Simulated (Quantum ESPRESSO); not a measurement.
# BP (F-43m): modes at Γ and the response to a field, part 3 of 5

Aim: the zone-centre modes of BP (F-43m).

Quantum ESPRESSO 7.5; DFT PBE, scalar-relativistic, plane waves, PseudoDojo norm-conserving pseudopotentials.

So far. Step 5 (Linear response at Γ): The acoustic modes at Γ come out as far as 0.8 cm⁻¹ from zero, where they should vanish, a small numerical error; the Born charges miss their sum rule by 0.0034 e, which is good. Step 6 (Modes with the sum rule): The rule moves no optical mode by more than 0.1 cm⁻¹.

## (7) A frozen mode

The atoms are moved along one mode, by 0.015 Å at most in any Cartesian component, and the restoring forces give its frequency without the response code: a check of the response kernel of this functional.

Input file frozen.in:

```
 &control
    calculation='scf',
    prefix='x',
    outdir='./tmp',
    pseudo_dir='./pseudo',
    tprnfor=.true.,
 /
 &system
    ibrav=2,
    celldm(1)=8.59309855,
    nat=2,
    ntyp=2,
    ecutwfc=84.0,
    occupations='fixed',
    nbnd=6,
 /
 &electrons
    conv_thr=1.0d-11,
    mixing_beta=0.7,
    electron_maxstep=100,
 /
ATOMIC_SPECIES
 B      10.8100  B.upf
 P      30.9738  P.upf
ATOMIC_POSITIONS crystal
 B     -0.003298681   0.003298681  -0.003298681
 P      0.251151143   0.248848857   0.251151143
K_POINTS automatic
 12 12 12 0 0 0
```

Started as:

```console
> OMP_NUM_THREADS=1 mpirun -n 4 pw.x -nk 4 -in frozen.in > frozen.out
```

The log of the run:

```text
[banner, memory and clock lines left out]
Program PWSCF v.7.5

     G-vector sticks info

     bravais-lattice index     =            2
     lattice parameter (alat)  =       8.5931  a.u.
     unit-cell volume          =     158.6315 (a.u.)^3
     number of atoms/cell      =            2
     number of atomic types    =            2
     number of electrons       =         8.00
     number of Kohn-Sham states=            6
     kinetic-energy cutoff     =      84.0000  Ry
     charge density cutoff     =     336.0000  Ry
     scf convergence threshold =      1.0E-11
     mixing beta               =       0.7000
     number of iterations used =            8  plain     mixing
     Exchange-correlation= PBE
                           (   1   4   3   4   0   0   0)

     celldm(1)=   8.593099  celldm(2)=   0.000000  celldm(3)=   0.000000
     celldm(4)=   0.000000  celldm(5)=   0.000000  celldm(6)=   0.000000

     crystal axes: (cart. coord. in units of alat)
               a(1) = (  -0.500000   0.000000   0.500000 )
               a(2) = (   0.000000   0.500000   0.500000 )
               a(3) = (  -0.500000   0.500000   0.000000 )

     reciprocal axes: (cart. coord. in units 2 pi/alat)
               b(1) = ( -1.000000 -1.000000  1.000000 )
               b(2) = (  1.000000  1.000000  1.000000 )
               b(3) = ( -1.000000  1.000000 -1.000000 )

     PseudoPot. # 1 for B  read from file:
     ./pseudo/B.upf
     Pseudo is Norm-conserving + core correction, Zval =  3.0
     Using radial grid of 1534 points,  4 beta functions with:
                l(1) =   0
                l(2) =   0
                l(3) =   1
                l(4) =   1

     PseudoPot. # 2 for P  read from file:
     ./pseudo/P.upf
     Pseudo is Norm-conserving + core correction, Zval =  5.0
     Using radial grid of 1298 points,  6 beta functions with:
                l(1) =   0
                l(2) =   0
                l(3) =   1
                l(4) =   1
                l(5) =   2
                l(6) =   2

     atomic species   valence    mass     pseudopotential
     B                 3.00    10.81000     B ( 1.00)
     P                 5.00    30.97380     P ( 1.00)

      4 Sym. Ops. (no inversion) found

   Cartesian axes

     site n.     atom                  positions (alat units)
         1        B      tau(   1) = (   0.0032987   0.0000000   0.0000000  )
         2        P      tau(   2) = (  -0.2511511   0.2500000   0.2500000  )

     number of k points=   280

     Number of k-points >= 100: set verbosity='high' to print them.

     Dense  grid:    16529 G-vectors     FFT dimensions: (  36,  36,  36)

     Initial potential from superposition of free atoms

     starting charge       7.9996, renormalised to       8.0000
     Starting wfcs are    8 randomized atomic wfcs

     per-process dynamical memory:    28.7 Mb

     Self-consistent Calculation

     iteration #  1     ecut=    84.00 Ry     beta= 0.70
     Davidson diagonalization with overlap
     ethr =  1.00E-02,  avg # of iterations =  4.3

     total energy              =     -19.76147010 Ry
     estimated scf accuracy    <       0.14279619 Ry

     iteration #  2     ecut=    84.00 Ry     beta= 0.70
     Davidson diagonalization with overlap
     ethr =  1.78E-03,  avg # of iterations =  2.0

     total energy              =     -19.79015452 Ry
     estimated scf accuracy    <       0.01949707 Ry

     iteration #  3     ecut=    84.00 Ry     beta= 0.70
     Davidson diagonalization with overlap
     ethr =  2.44E-04,  avg # of iterations =  2.6

     total energy              =     -19.79328576 Ry
     estimated scf accuracy    <       0.00047412 Ry

     iteration #  4     ecut=    84.00 Ry     beta= 0.70
     Davidson diagonalization with overlap
     c_bands:  1 eigenvalues not converged
     c_bands:  1 eigenvalues not converged
     ethr =  5.93E-06,  avg # of iterations =  7.2

     total energy              =     -19.79348405 Ry
     estimated scf accuracy    <       0.00014991 Ry

     iteration #  5     ecut=    84.00 Ry     beta= 0.70
     Davidson diagonalization with overlap
     c_bands:  1 eigenvalues not converged
     ethr =  1.87E-06,  avg # of iterations =  2.9

     total energy              =     -19.79352249 Ry
     estimated scf accuracy    <       0.00000614 Ry

     iteration #  6     ecut=    84.00 Ry     beta= 0.70
     Davidson diagonalization with overlap
     ethr =  7.67E-08,  avg # of iterations =  1.9

     total energy              =     -19.79352362 Ry
     estimated scf accuracy    <       0.00000014 Ry

     iteration #  7     ecut=    84.00 Ry     beta= 0.70
     Davidson diagonalization with overlap
     ethr =  1.71E-09,  avg # of iterations =  3.6

     total energy              =     -19.79352374 Ry
     estimated scf accuracy    <       0.00000001 Ry

     iteration #  8     ecut=    84.00 Ry     beta= 0.70
     Davidson diagonalization with overlap
     ethr =  1.74E-10,  avg # of iterations =  2.4

     total energy              =     -19.79352375 Ry
     estimated scf accuracy    <          4.3E-11 Ry

     iteration #  9     ecut=    84.00 Ry     beta= 0.70
     Davidson diagonalization with overlap
     ethr =  5.42E-13,  avg # of iterations =  6.3

     total energy              =     -19.79352375 Ry
     estimated scf accuracy    <          9.4E-11 Ry

     iteration # 10     ecut=    84.00 Ry     beta= 0.70
     Davidson diagonalization with overlap
     ethr =  5.42E-13,  avg # of iterations =  2.1

     End of self-consistent calculation

     Number of k-points >= 100: set verbosity='high' to print the bands.

     highest occupied, lowest unoccupied level (ev):     9.3131   10.4094

!    total energy              =     -19.79352375 Ry
     estimated scf accuracy    <          6.5E-14 Ry

     The total energy is the sum of the following terms:
     one-electron contribution =       6.51579281 Ry
     hartree contribution      =       1.26694974 Ry
     xc contribution           =      -6.63639074 Ry
     ewald contribution        =     -20.93987556 Ry

     convergence has been achieved in  10 iterations

     Forces acting on atoms (cartesian axes, Ry/au):

     atom    1 type  1   force =    -0.01483331    0.00000000    0.00000000
     atom    2 type  2   force =     0.01483331    0.00000000    0.00000000

     Total force =     0.020977     Total SCF correction =     0.000000

     XML data file, charge density, pseudopotentials, collected wavefunctions
```

Wall time 13 s (4 MPI ranks of AMD EPYC 9R14 (Zen 4), shared host); 52 s of CPU time.

This step gave:

```
gap on the k-mesh              : 1.096 eV
frequency from the forces      : 799.8 cm⁻¹
frequency from linear response : 800 cm⁻¹
```

The forces give 799.8 cm⁻¹ against 800.0 cm⁻¹ from linear response after the sum rule.

## (8) Modes along a direction of q (1 0 0)

A longitudinal polar mode sets up a macroscopic field that stiffens it; the term hangs on the direction from which q goes to zero.

Input file dynmat.in:

```
 &input
    fildyn='g.dyn',
    asr='simple',
    fileig='dynmat.eig',
    q(1)=1.0,
    q(2)=0.0,
    q(3)=0.0,
 /
```

Started as:

```console
> dynmat.x -in dynmat.in > dynmat.out
```

The log of the run:

```text
[banner, memory and clock lines left out]
Program DYNMAT v.7.5

     Reading Dynamical Matrix from file g.dyn
     ...Force constants read
     ...epsilon and Z* read

     Polarizability (A^3 units)
     multiply by 0.269193 for Clausius-Mossotti correction
        15.235030   -0.000000   -0.000000
        -0.000000   15.235030   -0.000000
        -0.000000   -0.000000   15.235030

     IR activities are in (D/A)^2/amu units

# mode   [cm-1]    [THz]      IR
    1     -0.00   -0.0000    0.0000
    2      0.00    0.0000    0.0000
    3      0.00    0.0000    0.0000
    4    799.95   23.9819    0.7216
    5    799.95   23.9819    0.7216
    6    804.41   24.1157    0.7216
```

Run time: 0.72 s. Hardware: 1 thread.

Numbers from this step:

```
highest mode moved by the LO-TO term : 804.4 cm⁻¹
```

Zone-centre frequencies as printed; negative means imaginary. Modes:

| mode | frequency (cm⁻¹) |
| --- | --- |
| 1 | 0 |
| 2 | 0 |
| 3 | 0 |
| 4 | 800 |
| 5 | 800 |
| 6 | 804.4 |

The field moves one mode, from 800 to 804 cm⁻¹; the others stay.

## (9) Ground state, volume × 0.94

Bonds stiffen under compression, so frequencies follow the volume; the atoms are not relaxed anew.

Input file scf.in:

```
 &control
    calculation='scf',
    prefix='x',
    outdir='./tmp',
    pseudo_dir='./pseudo',
    tprnfor=.true.,
    tstress=.true.,
 /
 &system
    ibrav=2,
    celldm(1)=8.41767997,
    nat=2,
    ntyp=2,
    ecutwfc=84.0,
    occupations='fixed',
    nbnd=6,
 /
 &electrons
    conv_thr=1.0d-12,
    mixing_beta=0.7,
    electron_maxstep=100,
 /
ATOMIC_SPECIES
 B      10.8100  B.upf
 P      30.9738  P.upf
ATOMIC_POSITIONS crystal
 B      0.000000000   0.000000000   0.000000000
 P      0.250000000   0.250000000   0.250000000
K_POINTS automatic
 12 12 12 0 0 0
```

Started as:

```console
> OMP_NUM_THREADS=1 mpirun -n 4 pw.x -nk 4 -in scf.in > scf.out
```

The log of the run:

```text
[banners, grids, parts of the stress and lines that vanish by symmetry left out]
[banner, memory and clock lines left out]
Program PWSCF v.7.5

[...]
kinetic-energy cutoff     =      84.0000  Ry
     charge density cutoff     =     336.0000  Ry
     scf convergence threshold =      1.0E-12
[...]
Exchange-correlation= PBE
                           (   1   4   3   4   0   0   0)
[...]
24 Sym. Ops. (no inversion) found
[...]
number of k points=    72
[...]
c_bands:  1 eigenvalues not converged
[...]
End of self-consistent calculation
[...]
highest occupied, lowest unoccupied level (ev):    10.0119   11.1799
!    total energy              =     -19.79034840 Ry
[...]
convergence has been achieved in  11 iterations
[...]
atom    1 type  1   force =     0.00000000    0.00000000    0.00000000
     atom    2 type  2   force =     0.00000000   -0.00000000   -0.00000000
     Total force =     0.000000     Total SCF correction =     0.000000
[...]
total   stress  (Ry/bohr**3)                   (kbar)     P=      112.18
[...]
XML data file, charge density, pseudopotentials, collected wavefunctions
```

The job ended after 5 s (4 MPI ranks; 19 s of CPU time).

Read from the output:

```yaml
volume_per_atom: 11.05 Å³
pressure: 11.22 GPa
gap_on_the_k_mesh: 1.168 eV
```

(Part 3 of 5 ends here.)

[Host names and launcher messages were left out of these logs when they were recorded.]

[Logs are printed without paths, hosts, clocks, repeated set-up lines and the standing remarks that a program may print on its own settings, such as how far it seeks lower states.]

[Hosts, paths, dates, database ids (printed as entryN), source tags and the programs' standing remarks are cut or masked in the printed files.]
